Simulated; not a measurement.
Level of theory: DFT PBE, scalar-relativistic, plane waves, PAW. Settings: cutoff 420 eV, Γ-centred meshes spaced at most about 0.3 Å⁻¹ (2π included), Gaussian smearing. No spin polarisation.

These are static total energies at zero pressure.

Task: Order these relaxed structures of Sc3Al2N5 by energy, lowest first, with the energy over the lowest of them.
A.

Space group I4/mmm (No. 139). a = 3.100 Å, b = 3.100 Å, c = 21.747 Å, α = 90.00°, β = 90.00°, γ = 90.00°
```
atom  site  symmetry       x       y       z
  Sc    4e       4mm  0.0000  0.0000  0.1970
  Sc    2a     4/mmm  0.0000  0.0000  0.0000
  Al    4e       4mm  0.5000  0.5000  0.0987
   N    4e       4mm  0.5000  0.5000  0.1952
   N    4e       4mm  0.5000  0.5000  0.4011
   N    2b     4/mmm  0.5000  0.5000  0.0000
```

B.

Space group R-3m:H (No. 166). a = 3.084 Å, b = 3.084 Å, c = 37.445 Å, α = 90.00°, β = 90.00°, γ = 120.00°
```
atom  site  symmetry       x       y       z
  Sc    6c        3m  0.0000  0.0000  0.2980
  Sc    3b       -3m  0.3333  0.6667  0.1667
  Al    6c        3m  0.6667  0.3333  0.2324
   N    6c        3m  0.3333  0.6667  0.2627
   N    6c        3m  0.0000  0.0000  0.2020
   N    3a       -3m  0.0000  0.0000  0.0000
```

Result: B (0 meV/atom), A (68 meV/atom). Counting N atoms around Al and Sc (those within 1.25 times the shortest such distance or 1.15 times the sum of covalent radii, 1.27 where that leaves under three): B has Sc 6, Al 6; A has Sc 6, Al 6. Both come from invented guesses.

Cells relaxed within their symmetry can be saddle points. Some structure types and database cells were kept out of the candidates from the start, so a known form may be missing.
